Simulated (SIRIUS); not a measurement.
Runs of SIRIUS 7.12.0 on Ge2Mo. It takes space group P4/mmm (No. 123, tetragonal). Conventional cell: a = 2.920 Å, b = 2.920 Å, c = 6.767 Å, α = 90.00°, β = 90.00°, γ = 90.00°. Ge (site symmetry 4mm) has 1 Mo at 2.09 Å as nearest neighbours. Around Mo (site symmetry 4/mmm) lie 2 Ge at 2.09 Å. The cell was built by a generator and needn't be a form met in nature.

```csv
level,libxc names,gap on the mesh (eV),pressure (GPa),largest force (eV/Å)
AM05,"["XC_GGA_X_AM05", "XC_GGA_C_AM05"]",none,(a),7.22
xPBE,"["XC_GGA_X_XPBE", "XC_GGA_C_XPBE"]",none,24.8,7.62
PW91,"["XC_GGA_X_PW91", "XC_GGA_C_PW91"]",none,(b),(c)
revPBE,"["XC_GGA_X_PBE_R", "XC_GGA_C_PBE"]",none,25.1,7.62
LDA,"["XC_LDA_X", "XC_LDA_C_PW"]",none,16.1,6.94
```

Alike in all rows: task single point; potentials or basis PseudoDojo 0.4.1 PBE standard (scalar relativistic); no spin polarisation; cell as given; k mesh 5 × 5 × 2; cutoff (eV) 1102; smearing fermi-dirac 0.05 eV; the mesh is coarse, so values aren't converged.

Estimate the missing entries.

(a) 18.4; (b) 23.5; (c) 7.46.

Caveats: all runs use coarse meshes; the potentials were made for another functional, which shifts forces and pressure.

A k mesh can miss the band edges, and the runs leave out spin-orbit coupling on Ge, Mo.

A gap of «none» marks a metal or a gap under the smearing width.

Runs at the PBE level aren't shown here.

Wall time of the runs with 3 atoms in the input: PW91 single point, 48 s; xPBE single point, 48 s; AM05 single point, 49 s; LDA single point, 50 s; revPBE single point, 50 s. They ran on one thread of Intel Xeon Platinum 8259CL (Skylake/Cascade Lake). This isn't a like-for-like benchmark. The hosts were shared with other jobs.
